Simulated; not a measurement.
**Vibrational response of ErBi**

Computed with DFT PBE, scalar-relativistic, plane waves, PAW, and for the lanthanide a 4f-in-core norm-conserving potential. Cutoff 770 eV, 16×16×16 k-points (Γ-centred), Fermi-Dirac smearing of 0.15 eV. No spin polarisation. Phonons by linear response, acoustic sum rule imposed.

The cell, relaxed at this level:
```
CELL_PARAMETERS angstrom
0.00000 3.13800 3.13800
3.13800 0.00000 3.13800
3.13800 3.13800 0.00000
ATOMIC_POSITIONS crystal
Er 0.00000 0.00000 0.00000
Bi 0.50000 0.50000 0.50000
```

The cell has the rock salt type, in a space group that the Crystallography Open Database lists for this formula; it was reached from a generator's guess. In a metal, frequencies depend on the k mesh and the smearing, soft modes most. Spin–orbit coupling is left out, which matters for heavy elements.

Task: Is this structure stable against zone-centre distortions?

Result: Yes, at Γ: no optical mode is imaginary. Strains and other wave vectors aren't tested by this run.

Task: List the optical modes at Γ (i marks imaginary ones).

Result:
```json
{"frequency (cm⁻¹)": "114", "degeneracy": "3"}
```

The lanthanide is trivalent by construction, without f bands, f moments or other valences.

Timing: the PBE phonon run behind this took 7.8 min of wall time on one thread of Arm Neoverse V1, with a peak memory of 2.4 GiB. Command: `dft run input.yaml --threads 1 --pin off --max-ram 2560MiB --backend cpu --events-out ev --progress --plain --runs-dir out`. The host was shared, and the program was a development build.
